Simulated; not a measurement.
# The stack of Ga2SSe under 1T-SnS2, shifted by a third of the diagonal between two gates, part 2 of 3

How do the bands of the stack of Ga2SSe under 1T-SnS2, shifted by a third of the diagonal follow a displacement field between two gates?

Plane-wave DFT, PBE-D3(BJ), built-in PAW.

So far. Step 2 (Relaxing the slab): The lattice constant a goes from 3.702 to 3.675 Å.

## Step 3: Gated layer, displacement field 0

The slab is cut off from its images along the normal. Two sheets of opposite charge stand for the gates, so the stack stays neutral in a displacement field; barriers ahead of the sheets keep electrons from leaking to them. The uncharged case sets the zero.

The cell differs from the one that the last finished run ended in (c 49.595 → 49.978 Å).

Contents of input.yaml:

```yaml
crystal:
  lattice:
    - [3.6749873979, 0.0, 0.0]
    - [-1.8374936989, 3.1826324452, 0.0]
    - [0.0, 0.0, 49.9778032189]
  atoms:
    - { symbol: Se, position: [0.3333333333, 0.6666666667, 0.3931745442] }
    - { symbol: Ga, position: [0.0, 0.0, 0.4176684852] }
    - { symbol: Ga, position: [0.0, 0.0, 0.4666095099] }
    - { symbol: S, position: [0.3333333333, 0.6666666667, 0.4875537331] }
    - { symbol: S, position: [0.0, 0.0, 0.5476704309] }
    - { symbol: Sn, position: [0.3333333333, 0.6666666667, 0.5772347346] }
    - { symbol: S, position: [0.6666666667, 0.3333333333, 0.6068254558] }
  periodic: [true, true, false]
  symmetry: { detect: true }
kpoints:
  mp_grid: { grid: [24, 24, 1] }
  band_path:
    path: [[0, 0, 0], [0.5, 0, 0], [0.33333333, 0.33333333, 0], [0, 0, 0]]
    npoints: 16
hamiltonian:
  xc: pbe
  dispersion: d3bj
scf:
  occupations: { method: fermi_dirac, width: 0.02585 }
  convergence: { dr2_threshold: 1.0e-10 }
output:
  forces: true
  eigenvalues: true
  dos: { projected: true, e_range: [-3, 3], de: 0.01 }
  write_potential: true
  write_density: true
  volumetric_format: npy
  elf: true
external_charges:
  - { charge: 0, barrier: 10, axis: 3, height: 32.828, sigma: 0.25 }
  - { charge: 0, barrier: 10, axis: 3, height: 17.15, sigma: 0.25 }
```

Run with:

```
> dft run input.yaml --threads 4 --pin off --max-ram 6144MiB --backend cpu --events-out ev --progress --plain --runs-dir out
```

Numbers of over 12 decimals in the logs are rounded to 6 here.

Log:

```text
[...]
Crystal: 7 atoms, lattice volume = 584.547 Å³
Basis set: ecut = 420 eV, 11411 PW (Γ), exchange–correlation on 50×50×720 points (8 copies of the dense FFT grid, shifted against one another)
Bands: 45, of which v1, the nominal top of the filled ones, is band 37 counted from 1 (36 counted from 0)
Symmetry: 6 space group operations
[...]
k-points: 61 of 576 (time reversal used)
[...]
SCF iter   1: F=—  HF=-21770.807445 eV  |F-HF|=—  |Δ(HF+E_count)|=         —  Δρ=1.18e-3  dr2=8.38e-2  ethr=1.77e-3  ⟨swp⟩=17.6  Hψ=20822  notcnv=0  defer=8
[...]
SCF iter  14: F=-21770.783842 eV  HF=-21770.783842 eV  |F-HF|=5.20e-10  |Δ(HF+E_count)|=  2.40e-10  Δρ=8.04e-8  dr2=5.74e-11  ethr=1.00e-12  ⟨swp⟩=22.0  Hψ=27089  notcnv=0
SCF 1 converged in 14 iterations: F = -21770.783842 eV  dr2 = 5.74e-11
[...]
NSCF: frozen V_eff on 49 k-points
SCF converged after 14 iterations
Free energy (F): -21770.783842 eV
[...]
Internal energy: -21770.783842 eV  (E = F + TS)
E sigma→0 (E₀):  -21770.783842 eV
Fermi energy:    -5.258527 eV
[...]
--- Forces (eV/Å), atoms and charges each counted from 1 ---
  atom   1  Se     0.00000000     0.00000000     0.12291246
  atom   2  Ga     0.00000000    -0.00000000     0.02089841
  atom   3  Ga    -0.00000000    -0.00000000     0.00052036
  atom   4  S      0.00000000     0.00000000    -0.00191351
  atom   5  S     -0.00000000    -0.00000000     0.00094008
  atom   6  Sn     0.00000000     0.00000000    -0.01407363
  atom   7  S      0.00000000     0.00000000    -0.08592478
  external charge   1     0.00000000     0.00000000     0.10041965
  external charge   2     0.00000000     0.00000000    -0.14377844
  max |Σ_I F_I| component, the external charges' with the atoms': 6.11e-7 eV/Å
--- Band table (eV; the first three rows and the last of 61) ---
  k-point 0: bands = [... 33 lower, -6.5205, -5.9404, -5.9404, -5.8205, -3.9631, -3.3631, -2.6045, -2.3828, ... 4 higher]
  k-point 1: bands = [... 33 lower, -6.4929, -6.1257, -5.9723, -5.7797, -3.8656, -3.2677, -2.4874, -2.2507, ... 4 higher]
  k-point 2: bands = [... 33 lower, -6.5435, -6.4498, -6.0631, -5.7381, -3.6564, -3.0335, -2.2031, -1.9530, ... 4 higher]
  k-point 60: bands = [... 33 lower, -7.4342, -7.3175, -7.0459, -6.9527, -3.7152, -3.2028, -2.2176, -0.9818, ... 4 higher]
```

The job ended after 2.9 min (4 threads of Arm Neoverse N1, shared host; peak memory 1.9 GiB; 11 min of CPU time).

Numbers from this step:

* gap along the path: 0.8699 eV
* smallest direct gap along the path: 1.826 eV
* gap, the smaller of path and mesh: 0.8699 eV
* potential beyond the upper barrier and gate, less the barrier, from the Fermi level: 5.464 eV

Running mean over a fixed 2.6 Å (it still follows the layers) of the planar mean; beyond a gate it holds the 10 eV model barrier. The electron's electrostatic potential energy less the Fermi level by z:

| z (Å) | electron's electrostatic potential energy less the Fermi level (eV) |
| --- | --- |
| 4 | 15.1 |
| 6 | 15.1 |
| 8 | 15.1 |
| 10 | 15.1 |
| 12 | 15.1 |
| 14 | 15.1 |
| 16 | 14.3 |
| 18 | 5.25 |
| 20 | -3.64 |
| 22 | -1.59 |
| 24 | -4.35 |
| 26 | 1.33 |
| 28 | -3.93 |
| 30 | -3.23 |
| 32 | 5.95 |
| 34 | 14.7 |
| 36 | 15.5 |
| 38 | 15.5 |
| 40 | 15.5 |
| 42 | 15.5 |
| 44 | 15.5 |
| 46 | 15.5 |

The density of states has structure finer than the step of the table below, so its rows give means over 0.1 eV, whole bins alone (the curve runs from -3 to 2.4 eV). Peaks (eV: height): -2.59: 8.76, -1.99: 8.98, -1.83: 10.6, -1.65: 10.3, -1.59: 13.3, -1.41: 15.1, -0.47: 9.25.

Density of states against energy, zero at the Fermi level of the run, which the smearing sets inside the gap; means over each step:

energy (eV), density of states (states/eV a cell) and a bar:
```
     -2.9        5.0 ###############
     -2.8        4.8 ##############
     -2.7        5.0 ###############
     -2.6        6.1 ##################
     -2.5        6.3 ##################
     -2.4        4.4 #############
     -2.3        4.8 ##############
     -2.2        5.4 ################
     -2.1        4.8 ##############
     -2.0        6.9 ####################
     -1.9        5.0 ##############
     -1.8        8.0 #######################
     -1.7        8.1 #######################
     -1.6        8.7 #########################
     -1.5        7.4 ######################
     -1.4       10.3 ##############################
     -1.3        4.5 #############
     -1.2        3.4 ##########
     -1.1        1.5 ####
     -1.0        1.5 ####
     -0.9        1.5 ####
     -0.8        1.5 ####
     -0.7        1.3 ####
     -0.6        1.3 ####
     -0.5        3.4 ##########
     -0.4        0.1 
     -0.3        0.0 
     -0.2        0.0 
     -0.1        0.0 
      0.0        0.0 
      0.1        0.0 
      0.2        0.0 
      0.3        0.0 
      0.4        0.2 
      0.5        0.7 ##
      0.6        0.7 ##
      0.7        0.8 ##
      0.8        0.8 ##
      0.9        0.9 ###
      1.0        0.9 ###
      1.1        1.0 ###
      1.2        1.2 ###
      1.3        1.4 ####
      1.4        2.0 ######
      1.5        3.6 ##########
      1.6        2.0 ######
      1.7        1.6 #####
      1.8        2.8 ########
      1.9        1.2 ###
      2.0        1.2 ####
      2.1        2.2 #######
      2.2        3.0 #########
      2.3        3.7 ###########
```

Projected DOS per atom over height of the atomic layer and energy from the Fermi level. Layers: Se Ga Ga S S Sn S from below.

Ten even steps from '0' (0.00 states/eV) to '9' (2.90 states/eV), each cell a mean:
```
2332000
0111000
0000121
0000232
0000111
0000010
0000010
0000000
0000000
0000000
0000000
1001000
1001000
2001000
2000102
3111909
4112908
4113506
6103202
5104102
5116102
2115202
```
Columns: height of the atomic layer (Å) from 19.6 to 30.3 (not evenly spaced); rows upwards: energy from the Fermi level (eV) from -2.98 to 2.37.

Electronic bands along the path, in eV, zero at the Fermi level of the run, which the smearing sets inside the gap:

| point | band 34 | band 35 | band 36 | band 37 | band 38 | band 39 | band 40 | band 41 |
| --- | --- | --- | --- | --- | --- | --- | --- | --- |
| Γ | -1.26 | -0.68 | -0.68 | -0.56 | 1.30 | 1.90 | 2.65 | 2.88 |
| halfway | -1.65 | -1.46 | -1.23 | -0.67 | 1.41 | 2.42 | 2.77 | 3.84 |
| M | -2.05 | -1.85 | -1.59 | -1.42 | 0.41 | 1.77 | 2.07 | 3.57 |
| halfway | -2.21 | -1.94 | -1.79 | -1.54 | 1.17 | 2.30 | 2.74 | 4.18 |
| K | -2.18 | -2.06 | -1.79 | -1.69 | 1.54 | 2.06 | 3.04 | 4.28 |
| halfway | -2.19 | -1.91 | -1.42 | -0.75 | 1.71 | 3.02 | 3.20 | 4.16 |
| Γ | -1.26 | -0.68 | -0.68 | -0.56 | 1.30 | 1.90 | 2.65 | 2.88 |

Force by atom:

| atom | x (eV/Å) | y (eV/Å) | z (eV/Å) | size |
| --- | --- | --- | --- | --- |
| Se1 | 0.000 | 0.000 | 0.123 | 0.123 |
| Ga2 | 0.000 | 0.000 | 0.021 | 0.021 |
| Ga3 | 0.000 | 0.000 | 0.001 | 0.001 |
| S4 | 0.000 | 0.000 | -0.002 | 0.002 |
| S5 | 0.000 | 0.000 | 0.001 | 0.001 |
| Sn6 | 0.000 | 0.000 | -0.014 | 0.014 |
| S7 | 0.000 | 0.000 | -0.086 | 0.086 |

Valence density in the ca plane at fractional y = 0.667, with atoms of Se and S and Sn within 0.2 Å of it. It is the smooth field of the valence electrons, not physical close to the nuclei.

Ten steps, logarithmic in the rise over the least value, from '0' (0 e/Å³) to '9' (14 e/Å³), each cell a mean:
```
12211111122111000012222111222210000000000000
12221111121110000012222111222211000000000000
22211111122211000012222111222210000000000000
32211001122332100011222232222110000000000000
43210000123444310001123565321100000000000000
74210000134444420000124798521000000000000000
95210000134324421000125899621000000000000000
74210000124444320000124787521000000000000000
43210000123443210001123454321100000000000000
22211001122222100011222222222110000000000000
```
Columns run along c (16.0 Å, from fractional 0.40 to 0.72 of the cell), rows up along a (3.7 Å). Atoms in or near the plane, at fractional coordinates: S at (0.49, 0.33), Sn at (0.58, 0.33).

ELF in the ca plane at fractional y = 0.667, with atoms of Se and S and Sn within 0.2 Å of it. It is the smooth field of the valence electrons, not physical close to the nuclei.

Ten even steps from '0' (0.00) to '9' (0.93), each cell a mean:
```
00000001123332224443223321001577764213577775
00000000001222234543222110001578764213678876
00000001234443223442223432101477764223577765
00000135777775322222357877510145543222455542
00001468888787421002478889840012322222233210
00002589984477520002687359971001222001221000
00002589972267520002685039982000121000221000
00002579985577520002587569971001222001221000
00001368888887421112478889830013332222233210
00000135677765322222346776400256653222466543
```
Columns run along c (16.0 Å, from fractional 0.32 to 0.64 of the cell), rows up along a (3.7 Å). Atoms in or near the plane, at fractional coordinates: Se at (0.39, 0.33), S at (0.49, 0.33), Sn at (0.58, 0.33).

Electrostatic potential energy in the ca plane at fractional y = 0.667, with atoms of Se and S and Sn within 0.2 Å of it. With pseudopotentials it is smooth inside the atoms' cores, unlike the true potential.

Ten even steps from '0' (-28 eV) to '9' (10 eV), each cell a mean:
```
99998777766655556665555666777765556666655667
99998777766654456665445667777665556666655667
99998777766655556665555666777766556555655667
99998777654455666666655456677766654333566677
99998776521125666666652013677776641221356677
99998776213313666776630000467776522885146677
99998776224412667776620000467776514997146677
99998776312213666766630001567776522784156677
99998776521125666666653114677776642111356677
99998777655555566666555556777766655434566677
```
Columns run along c (16.0 Å, from fractional 0.32 to 0.64 of the cell; values clipped at the 3rd and 97th percentile), rows up along a (3.7 Å). Atoms in or near the plane, at fractional coordinates: Se at (0.39, 0.33), S at (0.49, 0.33), Sn at (0.58, 0.33).

The gap, the smaller of path and mesh, is 0.870 eV.

## Step 4: Gated layer, displacement field 0.543 V/nm

Changes to input.yaml since step 3:

```diff
@@ -29,3 +29,2 @@
   eigenvalues: true
-  dos: { projected: true, e_range: [-3, 3], de: 0.01 }
   write_potential: true
@@ -33,5 +32,6 @@
   volumetric_format: npy
-  elf: true
 external_charges:
   - { charge: 0, barrier: 10, axis: 3, height: 32.828, sigma: 0.25 }
+  - { charge: -0.003509, axis: 3, height: 34.328, sigma: 0.33 }
   - { charge: 0, barrier: 10, axis: 3, height: 17.15, sigma: 0.25 }
+  - { charge: 0.003509, axis: 3, height: 15.65, sigma: 0.33 }
```

Log:

```text
[...]
Crystal: 7 atoms, lattice volume = 584.547 Å³
Basis set: ecut = 420 eV, 11411 PW (Γ), exchange–correlation on 50×50×720 points (8 copies of the dense FFT grid, shifted against one another)
Bands: 45, of which v1, the nominal top of the filled ones, is band 37 counted from 1 (36 counted from 0)
Symmetry: 6 space group operations
[...]
k-points: 61 of 576 (time reversal used)
[...]
SCF iter   1: F=—  HF=-21771.675649 eV  |F-HF|=—  |Δ(HF+E_count)|=         —  Δρ=2.08e-2  dr2=3.32e0  ethr=3.10e-3  ⟨swp⟩=15.5  Hψ=19196  notcnv=0  defer=1
[...]
SCF iter  16: F=-21770.781728 eV  HF=-21770.781728 eV  |F-HF|=3.86e-10  |Δ(HF+E_count)|=  3.20e-10  Δρ=6.37e-8  dr2=5.03e-11  ethr=1.00e-12  ⟨swp⟩=23.7  Hψ=27037  notcnv=0
SCF 1 converged in 16 iterations: F = -21770.781728 eV  dr2 = 5.03e-11
[...]
SCF converged after 16 iterations
Free energy (F): -21770.781728 eV
[...]
Internal energy: -21770.781728 eV  (E = F + TS)
E sigma→0 (E₀):  -21770.781728 eV
Fermi energy:    -5.257595 eV
[...]
--- Forces (eV/Å), atoms and charges each counted from 1 ---
  atom   1  Se     0.00000000     0.00000000     0.11610077
  atom   2  Ga     0.00000000    -0.00000000     0.02937815
  atom   3  Ga     0.00000000    -0.00000000     0.00995016
  atom   4  S      0.00000000     0.00000000    -0.01150010
  atom   5  S      0.00000000    -0.00000000    -0.00707115
  atom   6  Sn     0.00000000     0.00000000     0.00406151
  atom   7  S      0.00000000     0.00000000    -0.09420704
  external charge   1     0.00000000     0.00000000     0.09901933
  external charge   2     0.00000000     0.00000000    -0.00009552
  external charge   3     0.00000000     0.00000000    -0.14572999
  external charge   4     0.00000000     0.00000000     0.00009476
  max |Σ_I F_I| component, the external charges' with the atoms': 8.78e-7 eV/Å
--- Band table (eV; the first three rows and the last of 61) ---
  k-point 0: bands = [... 33 lower, -6.4898, -5.9832, -5.9832, -5.8459, -3.9475, -3.3795, -2.5816, -2.4126, ... 4 higher]
  k-point 1: bands = [... 33 lower, -6.4623, -6.1685, -6.0151, -5.8058, -3.8473, -3.2863, -2.4631, -2.2820, ... 4 higher]
  k-point 2: bands = [... 33 lower, -6.5870, -6.4191, -6.1058, -5.7648, -3.6322, -3.0570, -2.1779, -1.9852, ... 4 higher]
  k-point 60: bands = [... 33 lower, -7.4514, -7.3546, -7.0116, -6.9407, -3.6846, -3.2367, -2.2509, -1.0152, ... 4 higher]
```

Elapsed: 3 min, on 4 threads; peak memory 1.7 GiB.

Numbers from this step:

| Property | Result |
| --- | --- |
| gap along the path | 0.9270 eV |
| smallest direct gap along the path | 1.824 eV |
| gap, the smaller of path and mesh | 0.9270 eV |
| potential beyond the upper barrier and gate, less the barrier, from the Fermi level | 5.666 eV |

Electronic bands along the path, in eV, zero at the Fermi level of the run, which the smearing sets inside the gap:

| point | band 34 | band 35 | band 36 | band 37 | band 38 | band 39 | band 40 | band 41 |
| --- | --- | --- | --- | --- | --- | --- | --- | --- |
| Γ | -1.23 | -0.73 | -0.73 | -0.59 | 1.31 | 1.88 | 2.68 | 2.85 |
| halfway | -1.63 | -1.51 | -1.20 | -0.70 | 1.44 | 2.39 | 2.74 | 3.87 |
| M | -2.09 | -1.88 | -1.57 | -1.39 | 0.43 | 1.75 | 2.04 | 3.59 |
| halfway | -2.25 | -1.94 | -1.78 | -1.52 | 1.20 | 2.27 | 2.70 | 4.16 |
| K | -2.19 | -2.10 | -1.75 | -1.68 | 1.57 | 2.02 | 3.01 | 4.24 |
| halfway | -2.23 | -1.89 | -1.40 | -0.78 | 1.74 | 2.98 | 3.17 | 4.13 |
| Γ | -1.23 | -0.73 | -0.73 | -0.59 | 1.31 | 1.88 | 2.68 | 2.85 |

Force by atom:

| atom | x (eV/Å) | y (eV/Å) | z (eV/Å) | size |
| --- | --- | --- | --- | --- |
| Se1 | 0.000 | 0.000 | 0.116 | 0.116 |
| Ga2 | 0.000 | 0.000 | 0.029 | 0.029 |
| Ga3 | 0.000 | 0.000 | 0.010 | 0.010 |
| S4 | 0.000 | 0.000 | -0.012 | 0.012 |
| S5 | 0.000 | 0.000 | -0.007 | 0.007 |
| Sn6 | 0.000 | 0.000 | 0.004 | 0.004 |
| S7 | 0.000 | 0.000 | -0.094 | 0.094 |

The gap, the smaller of path and mesh, is 0.927 eV.

## Step 5: Gated layer, displacement field 1.09 V/nm

Changes to input.yaml since step 4:

```diff
@@ -34,4 +34,4 @@
   - { charge: 0, barrier: 10, axis: 3, height: 32.828, sigma: 0.25 }
-  - { charge: -0.003509, axis: 3, height: 34.328, sigma: 0.33 }
+  - { charge: -0.007018, axis: 3, height: 34.328, sigma: 0.33 }
   - { charge: 0, barrier: 10, axis: 3, height: 17.15, sigma: 0.25 }
-  - { charge: 0.003509, axis: 3, height: 15.65, sigma: 0.33 }
+  - { charge: 0.007018, axis: 3, height: 15.65, sigma: 0.33 }
```

Log:

```text
[...]
Crystal: 7 atoms, lattice volume = 584.547 Å³
Basis set: ecut = 420 eV, 11411 PW (Γ), exchange–correlation on 50×50×720 points (8 copies of the dense FFT grid, shifted against one another)
Bands: 45, of which v1, the nominal top of the filled ones, is band 37 counted from 1 (36 counted from 0)
Symmetry: 6 space group operations
[...]
k-points: 61 of 576 (time reversal used)
[...]
--- Band table (eV; the first three rows and the last of 61) ---
  k-point 0: bands = [... 33 lower, -6.4589, -6.0264, -6.0264, -5.8713, -3.9342, -3.3938, -2.5662, -2.4351, ... 4 higher]
  k-point 1: bands = [... 33 lower, -6.4314, -6.2116, -6.0583, -5.8318, -3.8309, -3.3031, -2.4448, -2.3075, ... 4 higher]
  k-point 2: bands = [... 33 lower, -6.6307, -6.3883, -6.1490, -5.7914, -3.6093, -3.0796, -2.1575, -2.0128, ... 4 higher]
  k-point 60: bands = [... 33 lower, -7.4715, -7.3917, -6.9773, -6.9262, -3.6541, -3.2710, -2.2847, -1.0491, ... 4 higher]
[key lines of the parts left out:]
SCF converged after 16 iterations
Free energy (F): -21770.778260 eV
Fermi energy:    -5.256651 eV
```

Run time: 3 min. Hardware: 4 threads; peak memory 1.7 GiB; 12 min of CPU time.

Electronic bands along the path, in eV, zero at the Fermi level of the run, which the smearing sets inside the gap:

| point | band 34 | band 35 | band 36 | band 37 | band 38 | band 39 | band 40 | band 41 |
| --- | --- | --- | --- | --- | --- | --- | --- | --- |
| Γ | -1.20 | -0.77 | -0.77 | -0.61 | 1.32 | 1.86 | 2.69 | 2.82 |
| halfway | -1.61 | -1.55 | -1.17 | -0.74 | 1.47 | 2.36 | 2.70 | 3.90 |
| M | -2.13 | -1.91 | -1.54 | -1.36 | 0.46 | 1.72 | 2.00 | 3.60 |
| halfway | -2.28 | -1.96 | -1.77 | -1.50 | 1.23 | 2.24 | 2.67 | 4.13 |
| K | -2.21 | -2.14 | -1.72 | -1.67 | 1.60 | 1.99 | 2.97 | 4.21 |
| halfway | -2.28 | -1.86 | -1.38 | -0.81 | 1.77 | 2.95 | 3.13 | 4.10 |
| Γ | -1.20 | -0.77 | -0.77 | -0.61 | 1.32 | 1.86 | 2.69 | 2.82 |

The gap, the smaller of path and mesh, is 0.983 eV.

## Step 6: Gated layer, displacement field 2.17 V/nm

Changes to input.yaml since step 5:

```diff
@@ -29,2 +29,3 @@
   eigenvalues: true
+  dos: { projected: true, e_range: [-3, 3], de: 0.01 }
   write_potential: true
@@ -32,6 +33,7 @@
   volumetric_format: npy
+  elf: true
 external_charges:
   - { charge: 0, barrier: 10, axis: 3, height: 32.828, sigma: 0.25 }
-  - { charge: -0.007018, axis: 3, height: 34.328, sigma: 0.33 }
+  - { charge: -0.014035, axis: 3, height: 34.328, sigma: 0.33 }
   - { charge: 0, barrier: 10, axis: 3, height: 17.15, sigma: 0.25 }
-  - { charge: 0.007018, axis: 3, height: 15.65, sigma: 0.33 }
+  - { charge: 0.014035, axis: 3, height: 15.65, sigma: 0.33 }
```

Log:

```text
[...]
Crystal: 7 atoms, lattice volume = 584.547 Å³
Basis set: ecut = 420 eV, 11411 PW (Γ), exchange–correlation on 50×50×720 points (8 copies of the dense FFT grid, shifted against one another)
Bands: 45, of which v1, the nominal top of the filled ones, is band 37 counted from 1 (36 counted from 0)
Symmetry: 6 space group operations
[...]
k-points: 61 of 576 (time reversal used)
[...]
--- Band table (eV; the first three rows and the last of 61) ---
  k-point 0: bands = [... 33 lower, -6.3966, -6.1138, -6.1138, -5.9215, -3.9165, -3.4148, -2.5836, -2.4327, ... 4 higher]
  k-point 1: bands = [... 33 lower, -6.3693, -6.2987, -6.1457, -5.8833, -3.8065, -3.3298, -2.4534, -2.3143, ... 4 higher]
  k-point 2: bands = [... 33 lower, -6.6904, -6.3266, -6.2362, -5.8440, -3.5688, -3.1207, -2.1581, -2.0277, ... 4 higher]
  k-point 60: bands = [... 33 lower, -7.5189, -7.4656, -6.9088, -6.8910, -3.5934, -3.3407, -2.3535, -1.1180, ... 4 higher]
[key lines of the parts left out:]
SCF converged after 15 iterations
Free energy (F): -21770.767263 eV
Fermi energy:    -5.254616 eV
```

Run time: 2.9 min. Hardware: 4 threads; peak memory 1.9 GiB; 12 min of CPU time.

The density of states has structure finer than the step of the table below, so its rows give means over 0.2 eV, whole bins alone (the curve runs from -3 to 2.51 eV). Peaks (eV: height): -2.64: 12.1, -2.38: 8.04, -1.96: 8.86, -1.75: 8.18, -1.51: 9.38, -1.48: 15.1, -1.31: 16.3.

Density of states against energy, zero at the Fermi level of the run, which the smearing sets inside the gap; means over each step:

| energy (eV) | density of states (states/eV a cell) |
| --- | --- |
| -2.8 | 5.04 |
| -2.6 | 6.11 |
| -2.4 | 5.59 |
| -2.2 | 4.18 |
| -2.0 | 5.01 |
| -1.8 | 6.15 |
| -1.6 | 6.68 |
| -1.4 | 8.91 |
| -1.2 | 5.24 |
| -1.0 | 1.96 |
| -0.8 | 1.19 |
| -0.6 | 1.54 |
| -0.4 | 0 |
| -0.2 | 0 |
| 0.0 | 0 |
| 0.2 | 0 |
| 0.4 | 0 |
| 0.6 | 0.555 |
| 0.8 | 0.751 |
| 1.0 | 0.856 |
| 1.2 | 1.02 |
| 1.4 | 1.45 |
| 1.6 | 3.11 |
| 1.8 | 2.91 |
| 2.0 | 3.30 |
| 2.2 | 3.37 |
| 2.4 | 2.74 |

The gap, the smaller of path and mesh, is 1.094 eV.

[end of part 2 of 3]

[Logs are printed without paths, hosts, clocks, repeated set-up lines and the standing remarks that a program may print on its own settings, such as how far it seeks lower states.]

[Hosts, paths, dates, database ids (printed as entryN), source tags and the programs' standing remarks are cut or masked in the printed files.]

[Maps of the electrostatic potential energy from the program leave out the sawtooth potential of an applied field or a dipole correction, so their vacuum need not be flat; planar profiles and work functions include it.]

[The density of states shown here was stored with 400 of the rows of the run's finer table, so its peaks can read low, often by over a quarter, or be missed, and its means over a window can be off by a tenth or more.]
